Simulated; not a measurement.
**(10−10) slab of wurtzite InP, 19.2 Å thick as cut, bare faces**

PAW, plane waves, no spin–orbit coupling unless named; atoms relaxed with PBEsol, the curve by HSE06. The curve holds the local part of the PAW potentials, so its shape inside matter depends on the files.

```
In P
1.0
     0.00000    0.00000    6.80809
     4.14912    0.00000    0.00000
     0.00000   32.16397    0.00000
In P
12 12
Direct
  0.98343 0.99989 0.23584
  0.99081 0.49994 0.35037
  0.99293 0.00002 0.46245
  0.99414 0.50011 0.57393
  0.99605 0.00014 0.68485
  0.05276 0.50030 0.78114
  0.55246 0.49967 0.21891
  0.49575 0.99986 0.31522
  0.49396 0.49999 0.42610
  0.49300 0.99999 0.53757
  0.49103 0.50012 0.64967
  0.48367 0.00014 0.76423
  0.36572 0.99955 0.23969
  0.36690 0.49992 0.35166
  0.36754 0.99997 0.46309
  0.36838 0.50000 0.57484
  0.37138 0.00009 0.68751
  0.39176 0.50006 0.80608
  0.89156 0.49982 0.19401
  0.87104 0.00002 0.31254
  0.86821 0.50005 0.42520
  0.86768 0.00009 0.53696
  0.86709 0.50015 0.64839
  0.86598 0.00019 0.76038
```

Planar mean of the electrostatic potential energy along the normal, from the vacuum level:

(z (Å), v (eV)): (0.00, 0.00), (0.30, 0.00), (0.74, 0.00), (1.04, 0.00), (1.34, 0.00), (1.64, 0.00), (2.08, 0.00), (2.38, 0.00), (2.68, 0.00), (2.98, 0.00), (3.42, -0.01), (3.72, -0.02), (4.02, -0.04), (4.32, -0.09), (4.77, -0.31), (5.06, -0.72), (5.36, -1.60), (5.66, -3.55), (6.11, -7.41), (6.40, -9.53), (6.70, -10.83), (7.15, -13.38), (7.45, -14.81), (7.74, -13.76), (8.04, -10.49), (8.49, -4.61), (8.79, -2.98), (9.08, -3.21), (9.38, -5.53), (9.83, -10.62), (10.13, -12.07), (10.42, -12.12), (10.72, -12.03), (11.17, -12.26), (11.47, -11.30), (11.76, -8.49), (12.06, -4.93), (12.51, -2.89), (12.81, -3.94), (13.10, -7.07), (13.55, -11.47), (13.85, -12.23), (14.15, -12.09), (14.44, -12.11), (14.89, -12.02), (15.19, -10.28), (15.49, -6.89), (15.78, -3.86), (16.23, -3.13), (16.53, -5.14), (16.83, -8.70), (17.12, -11.38), (17.57, -12.22), (17.87, -12.05), (18.17, -12.19), (18.46, -12.05), (18.91, -8.89), (19.21, -5.31), (19.51, -3.16), (19.95, -3.69), (20.25, -6.62), (20.55, -10.10), (20.85, -11.97), (21.29, -12.15), (21.59, -12.02), (21.89, -12.19), (22.19, -11.59), (22.63, -7.38), (22.93, -4.08), (23.23, -2.88), (23.53, -3.50), (23.97, -8.39), (24.27, -12.31), (24.57, -14.61), (24.87, -14.36), (25.31, -11.46), (25.61, -10.26), (25.91, -8.57), (26.36, -4.91), (26.65, -2.43), (26.95, -1.08), (27.25, -0.48), (27.70, -0.14), (27.99, -0.06), (28.29, -0.03), (28.59, -0.01), (29.04, 0.00), (29.33, 0.00), (29.63, 0.00), (29.93, 0.00), (30.38, 0.00), (30.67, 0.00), (30.97, 0.00), (31.27, 0.00), (31.72, 0.00), (32.02, 0.00)

Task: How far below the vacuum level do the top filled and the lowest empty level lie, by each functional?

Result: PBEsol: 5.14 and 4.32 eV (gap 0.82 eV, a 4×6×1 mesh); HSE06: 5.56 and 3.93 eV (gap 1.63 eV, a 3×4×1 mesh); r²SCAN: 5.34 and 4.05 eV (gap 1.29 eV, a 3×4×1 mesh). Either level can be a surface state and not a band edge of the crystal.

Wall time of the runs: PBEsol single point (4 atoms), 2.1 s on 7 threads; r2SCAN single point (2 runs, 4 to 24 atoms), 4.1 to 4.9 s each on 7 to 8 threads, plus one NVIDIA GB300 GPU for one of the runs; PBEsol relaxation (24 atoms), 16 s on one NVIDIA GB300 GPU, with 8 threads; HSE06 single point (2 runs, 4 to 24 atoms), 42 s to 12 min each on 7 to 8 threads, plus one NVIDIA GB300 GPU for one of the runs. They ran on 7 to 8 threads of Arm Neoverse V2, plus one NVIDIA GB300 GPU for 3 of the runs. Launch command of the longest: `dft run in.yaml --threads 7 --pin off --max-ram 13300MiB --runs-dir r --events-out ev --progress --plain`. Each time covers all that its run computed. The hosts were shared, so the times are rough. The program was a development build.
